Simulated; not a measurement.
## Calculated gradients around a point defect for SnO2 with Zr replacing Sn

Defect: Zr replacing Sn, neutral cell, 24 atoms; a supercell of SnO2 (rutile type, P4_2/mnm) built from a diffraction structure from the COD, with the ions relaxed around the defect (PBE).

Space group Fmmm (No. 69); a = 6.3730, b = 13.4011, c = 13.4011 Å.

```
site  Wyckoff  site symmetry       x       y       z
  Zr       4a            mmm  0.0000  0.0000  0.0000
 Sn2       4b            mmm  0.5000  0.0000  0.0000
 Sn3       8c          2/m..  0.0000  0.7500  0.7500
 Sn5       8d          .2/m.  0.7500  0.0000  0.7500
 Sn7       8e          ..2/m  0.7500  0.2500  0.0000
  O9       8i            mm2  0.0000  0.0000  0.8459
 O10       8i            mm2  0.5000  0.0000  0.8482
 O11      16m            m..  0.0000  0.7479  0.5976
 O13      16k            .2.  0.7500  0.8474  0.7500
 O15      16o            ..m  0.7481  0.0981  0.0000
```

One atom of each set is listed; the run and its k-mesh use a cell of 24 atoms with edges of 7.42, 7.42, 7.42 Å.

All values are calculated (DFT, r2SCAN, plane waves and PAW, scalar-relativistic, 500 eV cutoff, Γ-centred 4×4×4 k-points, Fermi–Dirac smearing 0.01 eV), not measured.

Conventions: |V_zz| ≥ |V_yy| ≥ |V_xx|, η = (V_xx − V_yy)/V_zz, C_Q = eQV_zz/h.

Moments used: Q(91Zr) = -176.0 mb; Q(17O) = -25.58 mb. A dash for C_Q marks nuclei without such a moment.

The last gradient column comes from a run on the pure host: its own cell of 6 atoms at the same lattice, r2SCAN, 7×7×10 k-points, ions relaxed with PBE. Small differences can come from the two k-meshes.

Question: What gradients do the nuclei at and around the defect feel?

Answer: The run is not spin-polarised.

```tsv
site	atoms alike	distance (Å)	V_zz (10²¹ V/m²)	η	C_Q (MHz)	V_zz (η) in the pure host
Zr	1	0.00	8.44	0.41	-35.9	Sn 5.65 (0.52)
O9	2	2.06	-7.08	0.79	4.38	-10.31 (0.12)
O15	4	2.07	7.21	0.80	-4.46	-10.31 (0.12)
Sn2	1	3.19	4.10	0.25	–	5.65 (0.52)
O11	4	3.57	-10.29	0.14	6.37	-10.31 (0.12)
Sn5	2	3.71	6.40	0.58	–	5.65 (0.52)
O13	4	4.24	-10.26	0.14	6.35	-10.31 (0.12)
Sn3	2	4.74	5.86	0.34	–	5.65 (0.52)
```

The nearest sites are listed, then the nearest (where missing) and the farthest of each element: 8 of 10 sites, with |V_zz| up to 10.22 on the others.

Against the pure host, among the host's own atoms, the gradient tensor moves most on O15 at 2.07 Å, by 5.53 along its most changed direction (V_zz from -10.31 to 7.21, now along another axis); on Sn3, the farthest listed (4.74 Å), it moves by 0.75. On O15 the largest value lies along another axis than in the host, so the two V_zz can't be compared directly.

The impurity has 6 O at 2.06–2.07 Å.

The defect repeats with the cell of 24 atoms, so it feels its images. Sn2, Sn5, O13 and Sn3 lie about as near to a second image as to the first, so V_zz and η there (zeros too) aren't those beside a lone defect. The relaxation keeps the site symmetry mmm of the start, so the impurity can't leave its site; a start off the site could end lower. Without spin–orbit coupling (the program notes it for Sn and Zr) the gradients can shift by some per cent, and by up to a factor of two, as the program warns. With these PAW files V_zz is typically within 2 to 3 % of all-electron values, but misses above 10 % occur on Sn. The cell keeps the host's lattice, and with the defect in it the r2SCAN pressure is 5 GPa. At these positions the forces reach 0.3 eV/Å with r2SCAN.

Of two timed runs behind this (inputs of 6 to 24 atoms), the shorter needed 49 s of wall time and the longer 1.7 min, on one thread of Arm Neoverse N1 or Arm Neoverse V2. Launch command: `dft run input.yaml --threads 1 --pin off --max-ram 3072MiB --backend cpu --events-out ev --progress --plain --runs-dir out`. The machines were shared, so the times are rough. The program was a development build.
